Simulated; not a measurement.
# RuN (rocksalt): one cell under locks on the spin (series 3), part 2 of 2

Aim: hold or release the moments of RuN (rocksalt) in several ways at one fixed cell, and compare the energies. Cell and atoms stay fixed. The cell was built by placing the elements on the sites of a structure type; the runs don't test whether it is the stable form.

DFT LDA+U (U_eff = 2 eV on Ru d), plane waves, PAW. Earlier steps stand in the parts before.

## Step 3: Total moment locked at zero, no site moments, 0.00 μB per cell

Input file input.yaml:

```yaml
crystal:
  lattice:
    - [0.0, 2.25483487, 2.25483487]
    - [2.25483487, 0.0, 2.25483487]
    - [2.25483487, 2.25483487, 0.0]
  atoms:
    - { symbol: Ru, position: [0.5, 0.5, 0.5] }
    - { symbol: "N", position: [0.0, 0.0, 0.0] }
basis:
  ecutwfc: 420
  ecutrho_ratio: 4
kpoints:
  mp_grid: { grid: [7, 7, 7] }
hamiltonian:
  xc: lda
  hubbard: { sites: [{ site: 0, l: d, u_eff: 2.0 }] }
scf:
  occupations: { method: gaussian, width: 0.05 }
  lower_state_search: "off"
  max_iter: 150
output:
  forces: true
  stress: true
  eigenvalues: true
  populations: true
  hubbard: { sites: [{ site: 0, l: d }] }
magnetization:
  spin_polarized: true
  initial_magnetization: 0.0
  spin_locking: { lock_magnetization: hard }
```

The lock stays on to the end, so the result is a constrained state unless its moments die out.

Command:

```console
> dft run input.yaml --threads 2 --pin off --max-ram 3072MiB --backend cpu --events-out ev --progress --plain --runs-dir out
```

The program printed:

```text
Warning: output.stress: scf.convergence.dr2_threshold = 1e-7 eV (the SCF's general default) is looser than the 2e-10 eV advised for a printed stress (1e-10 eV for each atom of the cell: 2). What an SCF threshold leaves in a stress goes as its square root, and in the free energy as the threshold itself, and one threshold admits the most on a small cell: of the crystals measured, under no hybrid functional and no lock of the moments, on runs that ended without the residual-converged pass, on stresses that held no estimate of that error, the worst erred by over 100 MPa in a component at 1e-7 eV an atom and by under 5 at 1e-10. Set scf.convergence.dr2_threshold to 2e-10 eV or tighter. The threshold is an SCF's pass mark: one that does not reach it within its budget of iterations ends unconverged, or closes short of it on a stop that the run arms, and scf.convergence.dr2_threshold's page says what that costs each kind of run
Warning: RAYON_NUM_THREADS=2 ignored (pool sized by the plan → 2); use --threads N
Ru: projections on atomic orbitals take those of the free atom [Ar 3d10] 4s2 4p6 4d7 5s1, of charge +0.00 (hamiltonian.pseudopotentials.projection_atoms); the dataset's partial waves leave at most 8.1e-6 of an orbital's norm unspanned inside its sphere
N: projections on atomic orbitals take those of the free atom [He] 2s2 2p3, of charge +0.00 (hamiltonian.pseudopotentials.projection_atoms); the dataset's partial waves leave at most 9.3e-9 of an orbital's norm unspanned inside its sphere
Engine: dft, x86_64-unknown-linux-gnu
Pseudopotentials: kind: paw
Pseudopotential: Ru, paw, valence charge 16, recommended cutoff 420 eV (normal), Ru.paw
Pseudopotential: N, paw, valence charge 5, recommended cutoff 420 eV (normal), N.paw
Functional definition: SPW92
  exchange = slater_x
  correlation = pw_c
Crystal: 2 atoms, lattice volume = 22.928 Å³
Basis set: ecut = 420 eV, 459 PW (Γ)
Bands: 15, of which v1, the nominal top of the filled ones, is band 11 counted from 1 (10 counted from 0)
Symmetry: 48 space group operations
Space group: Fm-3m (ITA 225), of the structure as read, at distance tolerance 2.8e-5 Å
k-points: 20 of 343
Non-local potential: Ru, projectors of the file, l = 0: 3, l = 1: 2, l = 2: 2, l = 3: 1
Non-local potential: N, projectors of the file, l = 0: 2, l = 1: 2, l = 2: 1
PAW form: soft (Blöchl's): semilocal exchange-correlation on the pseudo side does not see the compensation charge
PAW frozen core: Ru, regenerated for the run's functional, and the local potential with it (the file was generated under x = pbe(κ = 0.804, μ = 0.2195149727645171), c = pbe(β = 0.06672455060314922))
PAW frozen core: N, regenerated for the run's functional, and the local potential with it (the file was generated under x = pbe(κ = 0.804, μ = 0.2195149727645171), c = pbe(β = 0.06672455060314922))
PAW one-centre angular grid: Ru, 590 points (default); XC on 64 Gauss nodes
PAW one-centre angular grid: N, 110 points (default); XC on 64 Gauss nodes
Initial density: superposition of atomic densities (chi_scale 0.1, normalization cell, long waves kept (reshape's long-wave potential 0.00 eV rms))
Initial wavefunctions: pseudopotential atomic-orbital guess
Functional: x = slater, c = lda
SCF iter   1: F=—  HF=-6128.233733 eV  |F-HF|=—  |Δ(HF+E_count)|=         —  Δρ=5.50e-2 (↑5.50e-2 ↓5.50e-2)  dr2=2.67e0  dr2_m=0.00e0  M=0.000 μB ∫|m|=0.000 μB  β_m=0.30  ethr=3.10e-3  ⟨swp⟩=5.0  Hψ=1396  notcnv=0
preconditioner: auto → none  [metal: Δε(μ)=0.037 eV  Ē_g=10.204 eV  σ=0.050 eV  W_gap=0.38  n_scr=8 (ndim 8)  ℏωp=28.0 eV  f_vac=0.000  D(μ)=5.33/eV (n_scr^D=112)  sad-step TF]
SCF iter   2: F=—  HF=-6128.002932 eV  |F-HF|=—  |Δ(HF+E_count)|=   2.31e-1  Δρ=3.20e-2 (↑3.20e-2 ↓3.20e-2)  dr2=3.45e-1  dr2_m=0.00e0  M=0.000 μB ∫|m|=0.000 μB  β_m=0.39  ethr=3.10e-3  ⟨swp⟩=2.0  Hψ=538  notcnv=0
SCF iter   3: F=—  HF=-6128.064274 eV  |F-HF|=—  |Δ(HF+E_count)|=   6.13e-2  Δρ=2.00e-2 (↑2.00e-2 ↓2.00e-2)  dr2=1.67e-1  dr2_m=0.00e0  M=0.000 μB ∫|m|=0.000 μB  β_m=0.46  ethr=1.64e-3  ⟨swp⟩=2.0  Hψ=381  notcnv=0
SCF iter   4: F=—  HF=-6128.092808 eV  |F-HF|=—  |Δ(HF+E_count)|=   2.85e-2  Δρ=1.68e-3 (↑1.68e-3 ↓1.68e-3)  dr2=5.94e-4  dr2_m=0.00e0  M=0.000 μB ∫|m|=0.000 μB  β_m=0.50  ethr=7.96e-4  ⟨swp⟩=1.9  Hψ=365  notcnv=0
SCF iter   5: F=—  HF=-6128.094267 eV  |F-HF|=—  |Δ(HF+E_count)|=   1.46e-3  Δρ=8.11e-4 (↑8.11e-4 ↓8.11e-4)  dr2=6.56e-4  dr2_m=0.00e0  M=0.000 μB ∫|m|=0.000 μB  β_m=0.64  ethr=2.83e-6  ⟨swp⟩=2.2  Hψ=654  notcnv=0
SCF iter   6: F=—  HF=-6128.094521 eV  |F-HF|=—  |Δ(HF+E_count)|=   2.54e-4  Δρ=1.32e-4 (↑1.32e-4 ↓1.32e-4)  dr2=7.27e-6  dr2_m=0.00e0  M=0.000 μB ∫|m|=0.000 μB  β_m=0.80  ethr=2.83e-6  ⟨swp⟩=2.5  Hψ=429  notcnv=0
SCF iter   7: F=—  HF=-6128.094526 eV  |F-HF|=—  |Δ(HF+E_count)|=   4.99e-6  Δρ=3.26e-5 (↑3.26e-5 ↓3.26e-5)  dr2=1.02e-6  dr2_m=0.00e0  M=0.000 μB ∫|m|=0.000 μB  β_m=0.81  ethr=3.46e-8  ⟨swp⟩=2.0  Hψ=433  notcnv=0
SCF iter   8: F=-6128.094526 eV  HF=-6128.094526 eV  |F-HF|=1.57e-8  |Δ(HF+E_count)|=   1.33e-7  Δρ=4.73e-6 (↑4.73e-6 ↓4.73e-6)  dr2=1.86e-8  dr2_m=0.00e0  M=0.000 μB ∫|m|=0.000 μB  ethr=4.76e-10  ⟨swp⟩=3.0  Hψ=1088  notcnv=0
SCF 1 converged in 8 iterations: F = -6128.094526 eV  dr2 = 1.86e-8
SCF converged after 8 iterations
Stability checked in part: among states of this total moment the steps that led to this state did not find it unstable. No probe was made; neither looks for a lower state of another moment (fixed_total_moment; see scf.lower_state_search)
Magnetization: 0.0000 μB (10.5000 up, 10.5000 down)
Absolute magnetization: 0.0000 μB (∫|ρ↑−ρ↓|)
Spin contamination: 0.0000 ħ² per cell (⟨S²⟩ above its minimum at these occupations)
Per-site moments (μB) at R_I (Å): [(0.0, 0.9301193838749999), (0.0, 0.9301193838749999)]
Free energy (F): -6128.094526 eV
Harris-Foulkes:  -6128.094526 eV  (|F-HF|=1.57e-8)
Internal energy: -6128.087793 eV  (E = F + TS)
E sigma→0 (E₀):  -6128.091159 eV
Entropy (-TS):   -0.006733 eV (-3.367 meV/atom)
Fermi energy:    16.105053 (↑ 16.105053, ↓ 16.105053) eV
--- Per-component energies (eV) ---
  E_band       = -126.452035
  E_kinetic    = 634.853536
  E_local      = -1647.061076  (includes V_loc(G=0)·N_el)
  E_nonlocal   = 398.379235
  E_hartree    = 522.012308
  E_xc         = -244.062647
  E_vxc        = -308.438453  (∫ρ·V_xc dr)
  E_hubbard    = 1.739423  (on-site DFT+U / exact-exchange correction)
  E_vhub       = -3.415835  (the Hubbard potential's part of the band-sum identity)
  E_paw        = -3459.350222  (= ΣΔE_a)
  E_vpaw       = -244.795199  (= ΣTr[D̂ρ^β])
  E_aug_tail   = -0.000148  (compensation charges beyond the density's cutoff)
  E_ewald      = -2335.249932
  E_core_change = 0.651729  (= ΣΔE_core)
  E_smearing   = -0.006733  (= −TS)
  E_closure    = -0.000000  (closes the sum)
  Σ components = -6128.094526   (vs F -6128.094526, Δ=0.00e0)
--- Forces (eV/Å), atoms counted from 1 ---
  atom   1  Ru     0.00000000     0.00000000     0.00000000
  atom   2  N     -0.00000000     0.00000000    -0.00000000
  max |Σ_I F_I| component: 5.25e-29 eV/Å
--- Stress (GPa, compression-positive) ---
      -44.032262       0.000000       0.000000
       -0.000000     -44.032262      -0.000000
        0.000000       0.000000     -44.032262
  P = ⅓ Tr σ = -44.0323 GPa (-440.323 kbar)
--- Band table (eV; the first three rows and the last of 40) ---
  k-point 0 ↑: bands = ["-56.2978", "-26.2575", "-26.2575", "-26.2575", "0.3264", "13.4259", "13.4259", "13.4259", "14.3491", "14.3491", "14.3491", "14.9260", "14.9260", "19.5584", "29.0311"]
  k-point 1 ↑: bands = ["-56.2943", "-26.2961", "-26.2620", "-26.2620", "0.6188", "12.1464", "12.6376", "12.6376", "13.9201", "13.9201", "14.7184", "16.7211", "16.7211", "20.5901", "29.2405"]
  k-point 2 ↑: bands = ["-56.2872", "-26.3819", "-26.2722", "-26.2722", "1.3574", "10.1551", "11.3801", "11.3801", "14.5932", "14.5932", "15.3781", "18.7463", "18.7463", "22.1012", "28.0181"]
  k-point 19 ↓: bands = ["-56.2729", "-26.3924", "-26.3830", "-26.3210", "1.8492", "10.4239", "10.8875", "11.2931", "14.9041", "15.4042", "16.0790", "17.4064", "18.4799", "25.9328", "26.9637"]
Occupation matrices written to <dir>
--- Löwdin populations: 2 sites ---
  site symbol       q [e]    m [muB]
     0     Ru     15.3189     0.0000
     1      N      5.6238     0.0000
  spilling = 0.002730 (of n_electrons = 21.000000)
--- Occupation matrices: 1 shell (run DFT+U table (all-electron-ortho-atomic); ε = 3.00e-3) ---
  Ru0 d_4D: site group Oh (m-3m)
  Ru0 d_4D up     Tr n = 3.4473  λ = 0.444 0.444 0.853 0.853 0.853  [2× z2 0.50 (Eg 1.00) Eg(1.00) | 3× xz 0.33 (T2g 1.00) T2g(1.00)]
  Ru0 d_4D dn     Tr n = 3.4473  λ = 0.444 0.444 0.853 0.853 0.853  [2× z2 0.50 (Eg 1.00) Eg(1.00) | 3× xz 0.33 (T2g 1.00) T2g(1.00)]
  Tr n, λ and their labels are of the run-group-symmetrised matrices; stabiliser: 96 of 96 elements of G0×{1,Θ} (closed), max defect 2.3e-15 at τ = 6.4e-4
```

Wall time 0.43 s (2 threads of AMD EPYC 9R45 (Zen 5), shared host); peak memory 0.34 GiB.

Result: no gap, pressure -44.0 GPa, no moment over 0.05 μB in any sphere, largest force component 0.00 eV/Å, 48 symmetry operations imposed.

How the shells are filled (orbitals counted by the eigenvalues of the occupation matrices):

| shell | channel | electrons | over 0.8 | 0.2 to 0.8 | under 0.2 |
| --- | --- | --- | --- | --- | --- |
| Ru 4d (atom 1) | up | 3.45 | 3 | 2 | 0 |
| Ru 4d (atom 1) | down | 3.45 | 3 | 2 | 0 |

## Step 4: Total moment locked, 2.50 μB per cell

Changes to input.yaml since step 3:

```diff
@@ -6,3 +6,3 @@
   atoms:
-    - { symbol: Ru, position: [0.5, 0.5, 0.5] }
+    - { symbol: Ru, position: [0.5, 0.5, 0.5], spin: 2.5 }
     - { symbol: "N", position: [0.0, 0.0, 0.0] }
@@ -28,3 +28,3 @@
   spin_polarized: true
-  initial_magnetization: 0.0
+  initial_magnetization: 2.5
   spin_locking: { lock_magnetization: hard }
```

The lock stays on to the end, so the result is a constrained state unless its moments die out.

Command:

```console
> dft run input.yaml --threads 2 --pin off --max-ram 3072MiB --backend cpu --events-out ev --progress --plain --runs-dir out
```

The program printed:

```text
Warning: output.stress: scf.convergence.dr2_threshold = 1e-7 eV (the SCF's general default) is looser than the 2e-10 eV advised for a printed stress (1e-10 eV for each atom of the cell: 2). What an SCF threshold leaves in a stress goes as its square root, and in the free energy as the threshold itself, and one threshold admits the most on a small cell: of the crystals measured, under no hybrid functional and no lock of the moments, on runs that ended without the residual-converged pass, on stresses that held no estimate of that error, the worst erred by over 100 MPa in a component at 1e-7 eV an atom and by under 5 at 1e-10. Set scf.convergence.dr2_threshold to 2e-10 eV or tighter. The threshold is an SCF's pass mark: one that does not reach it within its budget of iterations ends unconverged, or closes short of it on a stop that the run arms, and scf.convergence.dr2_threshold's page says what that costs each kind of run
Warning: RAYON_NUM_THREADS=2 ignored (pool sized by the plan → 2); use --threads N
Ru: projections on atomic orbitals take those of the free atom [Ar 3d10] 4s2 4p6 4d7 5s1, of charge +0.00 (hamiltonian.pseudopotentials.projection_atoms); the dataset's partial waves leave at most 8.1e-6 of an orbital's norm unspanned inside its sphere
N: projections on atomic orbitals take those of the free atom [He] 2s2 2p3, of charge +0.00 (hamiltonian.pseudopotentials.projection_atoms); the dataset's partial waves leave at most 9.3e-9 of an orbital's norm unspanned inside its sphere
[... 7 set-up lines as earlier in the session ...]
Crystal: 2 atoms, lattice volume = 22.928 Å³
Basis set: ecut = 420 eV, 459 PW (Γ)
Bands: 16, of which v1, the nominal top of the filled ones, is band 11 counted from 1 (10 counted from 0)
[... 2 set-up lines as earlier in the session ...]
Magnetic group: BNS 225.116 (UNI 1618), of the structure as read, at distance tolerance 2.8e-5 Å
k-points: 20 of 343
[... 8 set-up lines as earlier in the session ...]
Starting moments: Σ|m| = 2.5 μB on 1 of 2 sites
[... 2 set-up lines as earlier in the session ...]
SCF iter   1: F=—  HF=-6128.444044 eV  |F-HF|=—  |Δ(HF+E_count)|=         —  Δρ=7.68e-2 (↑7.68e-2 ↓4.98e-2)  dr2=3.61e0  dr2_m=2.17e-1  M=2.500 μB ∫|m|=2.500 μB  β_m=0.30  ethr=3.10e-3  ⟨swp⟩=5.2  Hψ=2905  notcnv=0
preconditioner: auto → none  [metal: Δε(μ)=0.037 eV  Ē_g=12.532 eV  σ=0.050 eV  W_gap=0.39  n_scr=8 (ndim 8)  ℏωp=28.0 eV  f_vac=0.000  D(μ)=1.83/eV (n_scr^D=14)  sad-step TF]
SCF iter   2: F=—  HF=-6127.989623 eV  |F-HF|=—  |Δ(HF+E_count)|=   4.54e-1  Δρ=4.13e-2 (↑4.13e-2 ↓2.95e-2)  dr2=7.12e-1  dr2_m=1.12e-1  M=2.500 μB ∫|m|=2.500 μB  β_m=0.43  ethr=3.10e-3  ⟨swp⟩=2.0  Hψ=1135  notcnv=0  defer=42
SCF iter   3: F=—  HF=-6127.920060 eV  |F-HF|=—  |Δ(HF+E_count)|=   6.96e-2  Δρ=1.56e-2 (↑1.33e-2 ↓1.56e-2)  dr2=3.11e-2  dr2_m=2.81e-2  M=2.500 μB ∫|m|=2.500 μB  β_m=0.57  ethr=3.10e-3  ⟨swp⟩=2.1  Hψ=848  notcnv=0  defer=42
SCF iter   4: F=—  HF=-6127.933685 eV  |F-HF|=—  |Δ(HF+E_count)|=   1.36e-2  Δρ=4.93e-3 (↑4.93e-3 ↓4.28e-3)  dr2=1.07e-3  dr2_m=4.14e-3  M=2.500 μB ∫|m|=2.500 μB  β_m=0.62  ethr=1.48e-4  ⟨swp⟩=2.5  Hψ=1272  notcnv=0  defer=41
SCF iter   5: F=—  HF=-6127.936327 eV  |F-HF|=—  |Δ(HF+E_count)|=   2.64e-3  Δρ=2.54e-3 (↑1.66e-3 ↓2.54e-3)  dr2=5.84e-4  dr2_m=8.51e-4  M=2.500 μB ∫|m|=2.500 μB  β_m=0.81  ethr=5.11e-6  ⟨swp⟩=2.0  Hψ=1128  notcnv=0  defer=41
SCF iter   6: F=—  HF=-6127.936972 eV  |F-HF|=—  |Δ(HF+E_count)|=   6.46e-4  Δρ=4.87e-4 (↑4.87e-4 ↓1.97e-4)  dr2=8.93e-5  dr2_m=1.05e-5  M=2.500 μB ∫|m|=2.500 μB  β_m=0.89  ethr=2.78e-6  ⟨swp⟩=2.1  Hψ=960  notcnv=0  defer=41
SCF iter   7: F=—  HF=-6127.936976 eV  |F-HF|=—  |Δ(HF+E_count)|=   4.09e-6  Δρ=9.63e-5 (↑2.18e-5 ↓9.63e-5)  dr2=2.20e-6  dr2_m=6.65e-7  M=2.500 μB ∫|m|=2.500 μB  β_m=0.83  ethr=4.25e-7  ⟨swp⟩=2.1  Hψ=906  notcnv=0  defer=41
iter 8 did not close the SCF: its close was put off for a magnetic moment that had not settled (scf_convergence_deferred on its scf_iter line)
SCF iter   8: F=-6127.936977 eV  HF=-6127.936977 eV  |F-HF|=3.18e-8  |Δ(HF+E_count)|=   1.67e-7  Δρ=1.32e-5 (↑1.32e-5 ↓5.88e-6)  dr2=4.56e-8  dr2_m=1.24e-8  M=2.500 μB ∫|m|=2.500 μB  β_m=0.83  ethr=4.76e-10  ⟨swp⟩=5.2  Hψ=2910  notcnv=0
SCF iter   9: F=-6127.936977 eV  HF=-6127.936977 eV  |F-HF|=2.11e-10  |Δ(HF+E_count)|=   7.21e-9  Δρ=2.78e-6 (↑1.39e-6 ↓2.78e-6)  dr2=5.58e-10  dr2_m=8.97e-10  M=2.500 μB ∫|m|=2.500 μB  ethr=2.17e-10  ⟨swp⟩=2.0  Hψ=1866  notcnv=0
SCF 1 converged in 9 iterations: F = -6127.936977 eV  dr2 = 5.58e-10
SCF converged after 9 iterations
Stability checked in part: among states of this total moment the steps that led to this state did not find it unstable. No probe was made; neither looks for a lower state of another moment (fixed_total_moment; see scf.lower_state_search)
Magnetization: 2.5000 μB (11.7500 up, 9.2500 down)
Absolute magnetization: 2.5001 μB (∫|ρ↑−ρ↓|, with the PAW one-centre terms)
Spin contamination: 0.0124 ħ² per cell (⟨S²⟩ above its minimum at these occupations)
Per-site moments (μB) at R_I (Å): [(1.8153230824617654, 0.9301193838749999), (0.2844045764800701, 0.9301193838749999)]
Free energy (F): -6127.936977 eV
Harris-Foulkes:  -6127.936977 eV  (|F-HF|=2.11e-10)
Internal energy: -6127.931807 eV  (E = F + TS)
E sigma→0 (E₀):  -6127.934392 eV
Entropy (-TS):   -0.005169 eV (-2.585 meV/atom)
Fermi energy:    16.743449 (↑ 17.170385, ↓ 16.316513) eV
--- Per-component energies (eV) ---
  E_band       = -127.970836
  E_kinetic    = 635.190584
  E_local      = -1645.659653  (includes V_loc(G=0)·N_el)
  E_nonlocal   = 399.263152
  E_hartree    = 520.531655
  E_xc         = -244.579374
  E_vxc        = -309.146027  (∫ρ·V_xc dr)
  E_hubbard    = 1.662084  (on-site DFT+U / exact-exchange correction)
  E_vhub       = -3.377907  (the Hubbard potential's part of the band-sum identity)
  E_paw        = -3459.741911  (= ΣΔE_a)
  E_vpaw       = -245.303644  (= ΣTr[D̂ρ^β])
  E_aug_tail   = -0.000141  (compensation charges beyond the density's cutoff)
  E_ewald      = -2335.249932
  E_core_change = 0.651729  (= ΣΔE_core)
  E_smearing   = -0.005169  (= −TS)
  E_closure    = -0.000000  (closes the sum)
  Σ components = -6127.936977   (vs F -6127.936977, Δ=0.00e0)
--- Forces (eV/Å), atoms counted from 1 ---
  atom   1  Ru     0.00000000    -0.00000000    -0.00000000
  atom   2  N     -0.00000000     0.00000000     0.00000000
  max |Σ_I F_I| component: 8.22e-29 eV/Å
--- Stress (GPa, compression-positive) ---
      -30.582965       0.000000       0.000000
        0.000000     -30.582965      -0.000000
       -0.000000       0.000000     -30.582965
  P = ⅓ Tr σ = -30.5830 GPa (-305.830 kbar)
--- Band table (eV; the first three rows and the last of 40) ---
  k-point 0 ↑: bands = ["-57.2980", "-27.2686", "-27.2686", "-27.2686", "0.3854", "12.2754", "12.2754", "12.2754", "13.6545", "13.6545", "14.4934", "14.4934", "14.4934", "19.3790", "28.7547", "35.9352"]
  k-point 1 ↑: bands = ["-57.2946", "-27.3054", "-27.2731", "-27.2731", "0.6851", "11.4820", "11.9427", "11.9427", "12.8576", "12.8576", "14.3286", "16.1838", "16.1838", "20.4549", "28.9056", "34.0544"]
  k-point 2 ↑: bands = ["-57.2881", "-27.3870", "-27.2830", "-27.2830", "1.4455", "9.7342", "10.7810", "10.7810", "13.4122", "13.4122", "14.6859", "18.1827", "18.1827", "21.9633", "27.6605", "31.4613"]
  k-point 19 ↓: bands = ["-55.7740", "-25.8558", "-25.8464", "-25.7844", "2.4961", "11.1011", "11.5636", "11.9306", "15.8911", "16.5321", "17.2328", "18.0966", "19.1357", "26.4142", "27.3449", "27.4695"]
Occupation matrices written to <dir>
--- Löwdin populations: 2 sites ---
  site symbol       q [e]    m [muB]
     0     Ru     15.1715     2.1283
     1      N      5.7549     0.3624
  spilling = 0.003502 (of n_electrons = 21.000000)
--- Occupation matrices: 1 shell (run DFT+U table (all-electron-ortho-atomic); ε = 2.07e-3) ---
  Ru0 d_4D: site group Oh (m-3m)
  Ru0 d_4D up     Tr n = 4.3958  λ = 0.707 0.707 0.994 0.994 0.994  [2× z2 0.50 (Eg 1.00) Eg(1.00) | 3× xz 0.33 (T2g 1.00) T2g(1.00)]
  Ru0 d_4D dn     Tr n = 2.3063  λ = 0.398 0.398 0.503 0.503 0.503  [2× z2 0.50 (Eg 1.00) Eg(1.00) | 3× xz 0.33 (T2g 1.00) T2g(1.00)]
  Tr n, λ and their labels are of the run-group-symmetrised matrices; stabiliser: 48 of 96 elements of G0×{1,Θ} (closed), max defect 2.5e-15 at τ = 4.4e-4
```

Wall time 0.55 s (2 threads of AMD EPYC 9R45 (Zen 5), shared host); peak memory 0.32 GiB.

End state: no gap, pressure -30.6 GPa, moments in spheres Ru 1.82; N 0.28 μB, largest force component 0.00 eV/Å, 48 symmetry operations imposed.

How the shells are filled (orbitals counted by the eigenvalues of the occupation matrices):

| shell | channel | electrons | over 0.8 | 0.2 to 0.8 | under 0.2 |
| --- | --- | --- | --- | --- | --- |
| Ru 4d (atom 1) | up | 4.40 | 3 | 2 | 0 |
| Ru 4d (atom 1) | down | 2.31 | 0 | 5 | 0 |

## Step 5: The states in order of energy

The summary covers parts 1 to 2.

Energies count from the lowest free state and have the smearing extrapolated to zero; for held moments they are taken at the target, with the constraint's term.

| start | energy (meV/atom) | gap (eV) | pressure (GPa) | largest moment (μB) | SCF cycles | time |
| --- | --- | --- | --- | --- | --- | --- |
| total moment held at first, then free, 2.50 μB per cell (earlier series) | 0.0 | metal | -42.8 | 0.84 | 37 | 0.9 s |
| site moments held (series factor 0.3; the input gives the size) [held] | 53.0 | metal | -44.0 | 0.25 | 39 | 0.97 s |
| total moment locked at zero, no site moments, 0.00 μB per cell [held] | 65.5 | metal | -44.0 | 0.00 | 8 | 0.43 s |
| total moment locked, 2.50 μB per cell [held] | 143.9 | metal | -30.6 | 1.82 | 9 | 0.55 s |

The one free run gives the zero. The cheapest of the held states in this table, «site moments held (series factor 0.3; the input gives the size)», lies +53 meV/atom from the lowest free state; part of that can come from another filling of the orbitals. The lowest state found need not be the ground state, and the geometry wasn't relaxed for any of them.
